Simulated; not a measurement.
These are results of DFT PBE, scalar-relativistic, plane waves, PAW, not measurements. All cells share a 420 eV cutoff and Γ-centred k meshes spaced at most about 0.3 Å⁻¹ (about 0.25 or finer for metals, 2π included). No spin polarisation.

These are static total energies at zero pressure.

Two forms of La3Si2F were relaxed alike.

1.

```
La Si F
1.0
     5.25044    0.00000    0.00000
    -2.62522    4.54702    0.00000
     0.00000    0.00000    6.14491
La Si F
3 2 1
Direct
  0.33333 0.66667 0.32156
  0.66667 0.33333 0.67844
  0.00000 0.00000 0.00000
  0.33333 0.66667 0.81700
  0.66667 0.33333 0.18300
  0.00000 0.00000 0.50000
```

2.

```
La Si F
1.0
     2.97457   -6.83597    0.00000
     2.97457    6.83597    0.00000
     0.00000    0.00000    4.29080
La Si F
3 2 1
Direct
  0.13684 0.86316 0.50000
  0.86316 0.13684 0.50000
  0.50000 0.50000 0.00000
  0.65211 0.34789 0.50000
  0.34789 0.65211 0.50000
  0.00000 0.00000 0.00000
```

Question: Which would you expect to be lower, and how large is the difference?

Answer: Cell 1 is lower, by 122 meV/atom. Cell 1 has space group P-3m1 (No. 164), 24.5 Å³/atom and no gap on its mesh; cell 2 has space group Cmmm (No. 65), 29.1 Å³/atom and no gap. Counting La or Si atoms around F (for each partner element, those within 1.25 times its shortest distance or 1.15 times the sum of covalent radii, where it is the nearest in units of that sum or under 1.3), cell 1 has F 8 and cell 2 has F 6. The denser one is the lower, and pressure would at first widen the difference. Both come from invented guesses. The lowest form computed isn't among them: it has space group P-3m1 (No. 164), 26.4 Å³/atom and lies 179 meV/atom below the best shown.

Cells relaxed within their symmetry can be saddle points. Some candidate types were left out of the draw beforehand, so a known form may be missing.
